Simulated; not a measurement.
TiS:

```
Ti S
1.0
     3.60866    0.00000    0.00000
    -1.80433    3.12519    0.00000
     0.00000    0.00000    3.52187
Ti S
1 1
Direct
  0.00000 0.00000 0.00000
  0.66667 0.33333 0.50000
```

The cell comes from a database or a generator and needn't be the stable form of this composition.

| Property | Result |
| --- | --- |
| Program | unnamed code |
| Task | relaxation of cell and atoms |
| Functional | PBE0 |
| Potentials or basis | built-in PAW |
| Cutoff | 420 eV (not typed: the program's choice for these potentials) |
| k mesh | 5 × 5 × 4 |
| Occupations | fermi-dirac, width 0.05 eV |
| Spin | no spin polarisation |

At the start: volume 19.86 Å³/atom.

Question: Where does the relaxation end?

Answer: It ends after 8 steps and the volume is 14.48 Å³/atom (-27.1 %); space group P-6m2 (No. 187, to 0.05 Å).

The path:
| step | energy change (eV) | largest force (eV/Å) | volume (Å³) |
| --- | --- | --- | --- |
| 1 | 0.0000 | 0.0000 | 39.72 |
| 2 | -0.7347 | 0.0000 | 34.56 |
| 3 | -1.1159 | 0.0000 | 29.76 |
| 4 | -1.1241 | 0.0000 | 28.66 |
| 5 | -1.1265 | 0.0000 | 28.93 |
| 6 | -1.1266 | 0.0000 | 28.97 |
| 7 | -1.1266 | 0.0000 | 28.96 |
| 8 | -1.1243 | 0.0000 | 28.96 |

Final structure:
```
Ti S
1.0
     3.23801    0.00000    0.00000
    -1.61901    2.80420    0.00000
     0.00000    0.00000    3.18975
Ti S
1 1
Direct
  0.00000 0.00000 0.00000
  0.66667 0.33333 0.50000
```

Caveat: the k mesh is coarse (spacing up to 0.45 Å⁻¹), so the values aren't converged, least of all with exact exchange; the volume moved by over 15 %; the plane-wave basis is chosen anew once the cell has moved, so the energies of steps on either side of that aren't comparable; the PAW data sets come from PBE, with cores solved anew for the run's functional, which leaves a small shift of forces and pressure.

Run time: a run of the PBE0 cell relaxation behind this (2 atoms in its input) took 2 min of wall time on 2 threads of Intel Xeon Platinum 8375C (Ice Lake), with a peak memory of 0.83 GiB. The command was `dft run input.yaml --threads 2 --pin off --max-ram 5632MiB --backend cpu --events-out ev --progress --plain --runs-dir out`. The host was shared, so the time is rough. The program was a development build.
